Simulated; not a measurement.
# SnO (zincblende type): a single-point run

Aim: a sound single-point run of SnO (zincblende type). The structure is shown as the input types it.

Method: DFT, PBE, all-electron PAW with datasets made for the crystal, scalar-relativistic.

## 1. Starting point

It takes space group F-43m (No. 216, cubic). The conventional cell has a = 5.401 Å, b = 5.401 Å, c = 5.401 Å, α = 90.00°, β = 90.00°, γ = 90.00°. Sn (site symmetry -43m) is surrounded by 4 O at 2.34 Å. O (site symmetry -43m) has 4 Sn at 2.34 Å as nearest neighbours.

Structure file:

```
Sn O
1.0
     0.00000    2.70060    2.70060
     2.70060    0.00000    2.70060
     2.70060    2.70060    0.00000
Sn O
1 1
Direct
  0.00000 0.00000 0.00000
  0.25000 0.25000 0.25000
```

## 2. Input and run

input.yaml

```yaml
crystal:
  lattice:
    - [0.0, 2.7005951184, 2.7005951184]
    - [2.7005951184, 0.0, 2.7005951184]
    - [2.7005951184, 2.7005951184, 0.0]
  atoms:
    - { symbol: Sn, position: [0.0, 0.0, 0.0] }
    - { symbol: O, position: [0.25, 0.25, 0.25] }
kpoints:
  mp_grid: { grid: [12, 12, 12] }
scf:
  occupations: { method: fermi_dirac, width: 2.0 }
  max_iter: 75
hamiltonian:
  xc: pbe
  pseudopotentials: { kind: all_electron, datasets: crystal }
output:
  forces: true
  stress: true
  eigenvalues: true
  efg: { contact_densities: true }
```

Command:

```bash
$ dft run input.yaml --threads 1 --pin off --max-ram 2048MiB --backend cpu --events-out ev --progress --plain --runs-dir out
```

The log of the run, shortened:

```text
[...]
band count auto-derived: 30 (N_el = 20.0; filled up to band 10; 14 by the electrons, moments and atoms)
Sn: output.efg is read without spin–orbit coupling, which moves field gradients at and beside such atoms by some per cent and up to a factor of two; PAW files take it under magnetization.noncollinear and magnetization.spin_orbit
[...]
Pseudopotentials: kind: all_electron
Pseudopotential: Sn, paw, valence charge 22, recommended cutoff 300 eV (normal), Koelling and Harmon's equation, gaussian nucleus
Pseudopotential: O, paw, valence charge 6, recommended cutoff 300 eV (normal), Koelling and Harmon's equation, gaussian nucleus
Functional definition: PBE
[...]
Crystal: 2 atoms, lattice volume = 39.392 Å³
Basis set: ecut = 300 eV, 459 PW (Γ), exchange–correlation on 48×48×48 points (8 copies of the dense FFT grid, shifted against one another)
Bands: 30, of which v1, the nominal top of the filled ones, is band 10 counted from 1 (9 counted from 0)
Symmetry: 24 space group operations
Space group: F-43m (ITA 216), of the structure as read, at distance tolerance 3.4e-5 Å
k-points: 72 of 1728 (time reversal used)
[...]
SCF iter   1: F=—  HF=-170142.988412 eV  |F-HF|=—  |Δ(HF+E_count)|=         —  Δρ=1.04e-1  dr2=4.85e0  ethr=2.43e-2  ⟨swp⟩=3.4  Hψ=13014  notcnv=0
[...]
By the cutoff:   a pressure is off by up to 0.009 GPa (1.2 times the spheres' own share and the shells' term, over an atom's volume, and 0.004 GPa: a bound that held against runs at twice the plane waves)
Past the cutoffs: a stress includes 0.0029 GPa for waves and charges beyond them, in addition to the slope of what the spheres take
In the spheres:  the bands' charges fall short by 4.7e-6 e at most (sound up to 1e-3), those of shells solved beside the bands by 7.1e-8 e (sound up to 5e-4)
Fermi energy:    10.291701 eV
[...]
  The terms above E_closure are by the made datasets' own strengths, without shells solved beside the bands.
--- Forces (eV/Å), atoms counted from 1 ---
  atom   1  Sn    -0.00000000     0.00000000     0.00000000
  atom   2  O     -0.00000000     0.00000000    -0.00000000
[...]
--- Stress (GPa, compression-positive) ---
       14.203058      -0.000000      -0.000000
       -0.000000      14.203058       0.000000
       -0.000000       0.000000      14.203058
  P = ⅓ Tr σ = 14.2031 GPa (142.031 kbar)
  It holds what live shells' own plane waves past their cutoff add
--- PAW observables at the nuclei: V_zz in 10²¹ V/m², potentials from the cell's mean, atoms counted from 1 ---
  atom   1  Sn V_zz =    -0.000000   η = 0.0000   by run symmetry: forbidden
            electrostatic potential = -8171.193495 V   contact ρ = 1236326.618981 e/Å³
  atom   2  O  V_zz =    -0.000000   η = 0.0000   by run symmetry: forbidden
            electrostatic potential = -623.086393 V   contact ρ = 2164.612960 e/Å³
--- Band table (eV; the first three rows and the last of 72) ---
[... band rows left out ...]
[...]
```

It took 30 s on 1 thread of Arm Neoverse V1, shared host; peak memory 0.71 GiB.

## 3. A second look at the input

This run ends as converged, with warnings (crystal datasets made, gradients without spin orbit, printed levels off). Convergence says nothing about whether the input makes sense.

In the input, scf.occupations.width is 2.0. A smearing of this width stands for electrons at many thousands of kelvin; it empties bonding states and fills antibonding ones. A Fermi-Dirac width of 2 eV is an electron temperature of 23200 K.

The test: set scf.occupations.width to 0.08.

## 4. A check with that setting changed

Besides the cure, the input differs in scf.max_iter.

input.yaml, as its differences from that of step 2:

```diff
@@ -11,4 +11,3 @@
 scf:
-  occupations: { method: fermi_dirac, width: 2.0 }
-  max_iter: 75
+  occupations: { method: fermi_dirac, width: 0.08 }
 hamiltonian:
```

Command:

```bash
$ dft run input.yaml --threads 1 --pin off --max-ram 2048MiB --backend cpu --events-out ev --progress --plain --runs-dir out
```

Excerpt of the output:

```text
[...]
Basis set: ecut = 300 eV, 459 PW (Γ), exchange–correlation on 48×48×48 points (8 copies of the dense FFT grid, shifted against one another)
[...]
k-points: 72 of 1728 (time reversal used)
[...]
SCF iter   1: F=—  HF=-170139.052067 eV  |F-HF|=—  |Δ(HF+E_count)|=         —  Δρ=1.41e-1  dr2=9.12e0  ethr=4.54e-2  ⟨swp⟩=2.0  Hψ=4940  notcnv=0
preconditioner: auto → none  [insulator: Δε(μ)=1.009 eV  Ē_g=19.487 eV  σ=0.080 eV  W_gap=0.99  n_scr=14 (ndim 8)  ℏωp=26.5 eV  f_vac=0.000  D(μ)=0.00/eV (n_scr^D=0)  ε∞_Penn≈2.8]
SCF iter   2: F=—  HF=-170139.415914 eV  |F-HF|=—  |Δ(HF+E_count)|=   3.64e-1  Δρ=1.91e-1  dr2=1.35e1  ethr=4.54e-2  ⟨swp⟩=3.0  Hψ=2611  notcnv=0
[...]
SCF iter   9: F=—  HF=-170136.943440 eV  |F-HF|=—  |Δ(HF+E_count)|=   3.53e-6  Δρ=2.02e-5  dr2=1.64e-7  ethr=8.75e-9  ⟨swp⟩=3.0  Hψ=2110  notcnv=0
SCF iter  10: F=-170136.943440 eV  HF=-170136.943440 eV  |F-HF|=4.95e-10  |Δ(HF+E_count)|=   2.77e-8  Δρ=1.73e-6  dr2=6.32e-10  ethr=8.19e-10  ⟨swp⟩=2.6  Hψ=1803  notcnv=0
[...]
SCF converged after 10 iterations
Free energy (F): -170136.943437 eV
[...]
E sigma→0 (E₀):  -170136.938889 eV
[...]
Fermi energy:    10.780542 eV
[...]
  P = ⅓ Tr σ = 2.6693 GPa (26.693 kbar)
[...]
```

It took 12 s on 1 thread of Arm Neoverse V1, shared host; peak memory 0.53 GiB.

| run | ending | energy change | pressure (GPa) | gap (eV) | force (eV/Å) | cycles | time |
| --- | --- | --- | --- | --- | --- | --- | --- |
| first try | converged | +142.2 meV/atom (σ→0) | 14.2 | 0.00 | 0.00 | 10 | 30 s |
| second try | converged | 0 | 2.7 | 0.00 | 0.00 | 10 | 12 s |

## 5. What came out

```
          quantity                      value
         first try   converged, 10 SCF cycles
fault in the input      smearing far too wide
        second try   converged, 10 SCF cycles
      total energy            -170136.9434 eV
          pressure                   2.67 GPa
   gap on the mesh  none (metal on this mesh)
     largest force                 0.000 eV/Å
```

Both runs converge, but the first lies +142.2 meV/atom from the second (σ→0 energies, a poor extrapolation at such a width); on mending, the pressure goes from 14.2 to 2.7 GPa. The second, on usual settings, is the one to trust of the two, though its own convergence isn't tested here.
